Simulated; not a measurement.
Method: DFT PBE, scalar-relativistic, plane waves, PAW. Cutoff 420 eV, Γ-centred meshes of about 0.25 Å⁻¹ or finer for metals and 0.3 Å⁻¹ for insulators (2π included), Gaussian smearing. No spin polarisation.

Temperature and zero-point effects are left out.

Compare these two cells of Be2WN3, each relaxed at this level.

A. Space group R-3m (No. 166), trigonal, a = 2.888 Å, c = 21.883 Å. Around Be lie 1 N at 1.69 Å, 3 N at 1.82 Å and 3 Be at 2.23 Å; W has 6 N at 2.06 Å and 6 W at 2.89 Å; N on a site of symmetry -3m is surrounded by 6 Be at 1.82 Å; around N on a site of symmetry 3m lie 1 Be at 1.69 Å and 3 W at 2.06 Å.

B. Space group Pm (No. 6), monoclinic, a = 4.444 Å, b = 2.769 Å, c = 5.035 Å, β = 113.4°. Around Be on its first site lie 3 N at 1.68–1.71 Å, 1 W at 2.51 Å, 4 Be at 2.67–2.77 Å and 1 W at 2.70 Å; Be on its second site has 3 N at 1.69–1.73 Å and 1 N at 1.89 Å; around W lie 3 N at 1.91–1.98 Å, 2 N at 2.14 Å, 1 Be at 2.51 Å, 1 Be at 2.70 Å and 2 W at 2.77 Å; N on its first site has 3 Be at 1.68–1.73 Å and 1 W at 1.91 Å; N on its second site has 1 Be at 1.69 Å and 2 W at 1.98 Å; 1 more site not described.

Problem. Which is lower in energy, and by how much?

Solution. A is lower, by 117 meV/atom. A has space group R-3m (No. 166), 8.8 Å³/atom and no gap on its mesh; B has space group Pm (No. 6), 9.5 Å³/atom and no gap. Counting N atoms around Be and W (those within 1.25 times the shortest such distance or 1.15 times the sum of covalent radii; a plus sign parts nearer from farther groups; a slash parts the counts of unlike sites), A has Be 4, W 6 and B has Be 3/3+1, W 5. The denser one is the lower, and pressure would at first widen the difference. Both come from trial cells of a structure search.

Spin–orbit coupling, which can matter for W, is left out. With atoms moved at random, A came back. B had no clear such test and can be a saddle point.

Wall-clock times, where recorded: PBE cell relaxation (2 runs, 6 atoms), 3.7 to 6.2 min each on one thread; PBE phonon run, 24 min on 3 threads. They ran on Intel Xeon at 2.5 GHz (Skylake/Cascade Lake). Launch command of the longest: `dft run input.yaml --threads 3 --pin off --max-ram 7680MiB --backend cpu --events-out ev --progress --plain --runs-dir out`. This isn't a like-for-like benchmark. The hosts were shared, and the program was a development build.
